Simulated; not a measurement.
CaTi2N2 under compression: one row to predict

The structure comes from a proposed guess, relaxed at this level; another structure or a mixture of phases may lie lower.

All numbers below come from an electronic-structure code, DFT PBE, scalar-relativistic, plane waves, PAW. Settings of the last relaxation (5-atom cell): 420 eV, 14×14×14 k points, Gaussian smearing of 0.10 eV, no spin polarisation.

```
Ca Ti N
1.0
    -1.51175    1.51175    7.21041
     1.51175   -1.51175    7.21041
     1.51175    1.51175   -7.21041
Ca Ti N
1 2 2
Direct
  0.00000 0.00000 0.00000
  0.31792 0.31792 0.00000
  0.68208 0.68208 0.00000
  0.82501 0.82501 0.00000
  0.17499 0.17499 0.00000
```

The cell was set to several volumes, with shape and atoms relaxed at each where symmetry leaves them free. Pressure is positive in compression, and energies count from the lowest row. No row has a gap on its mesh.

```tsv
row	V (Å³/atom)	P (GPa)	ΔE (meV/atom)
1	11.601	22.74	99.3
2	11.996	15.52	52.3
3	12.392	?	?
4	12.787	4.28	5.1
5	13.183	0.00	0.0
6	13.578	-3.52	4.5
7	13.974	-6.41	16.9
8	14.501	-9.34	43.2
```

Question: Find B = −V·ΔP/ΔV from rows 4 and 6 and from rows 1 and 2, and from the two its slope B′ and its value B0 at zero pressure.

Answer: Rows 4 and 6 give −(12.787 + 13.578)/2 × (-3.52 − (4.28))/(13.578 − 12.787) = 130.0 GPa at a mean pressure of 0.38 GPa. Rows 1 and 2 give −(11.601 + 11.996)/2 × (15.52 − (22.74))/(11.996 − 11.601) = 215.7 GPa at a mean pressure of 19.13 GPa. So B′ = (215.7 − 130.0)/(19.13 − (0.38)) = 4.57 and B0 = 130.0 − 4.57 × (0.38) = 128.3 GPa. A third-order Birch–Murnaghan fit to all the energies gives B0 = 128.2 GPa and B′ = 5.3.

Question: Estimate the pressure and energy of row 3.

Answer: From row 5, V0 = 13.183 × (1 + (0.00)/128.3) = 13.183 Å³/atom. Murnaghan's form P = (B0/B′)·[(V0/V)^B′ − 1] gives (128.3/4.57) × [(13.183/12.392)^4.57 − 1] = 9.18 GPa; the computed pressure is 9.40 GPa, so the estimate is off by -0.22 GPa. The work of compression from row 4, with the mean of the two pressures, gives ΔE = 5.1 + (9.18 + 4.28)/2 × (12.787 − 12.392)/160.2 × 1000 = 21.7 meV/atom (1 eV/Å³ = 160.2 GPa); the computed value is 21.7 meV/atom.

All volumes keep the k mesh of the relaxed cell. A later test with randomly moved atoms came back to the same energy, though modes that don't fit the test's cell weren't probed.

Wall-clock times with 5 atoms in the input, where recorded: PBE cell relaxation (2 runs), 12 to 41 s each; PBE fixed-volume relaxation (7 runs), 30 to 53 s each. They ran on one thread of AMD EPYC 9R45 (Zen 5). Launch command: `dft run input.yaml --threads 1 --pin off --max-ram 2560MiB --backend cpu --events-out ev --progress --plain --runs-dir out`. This isn't a like-for-like benchmark. The hosts were shared, so the times are rough. The program was a development build.
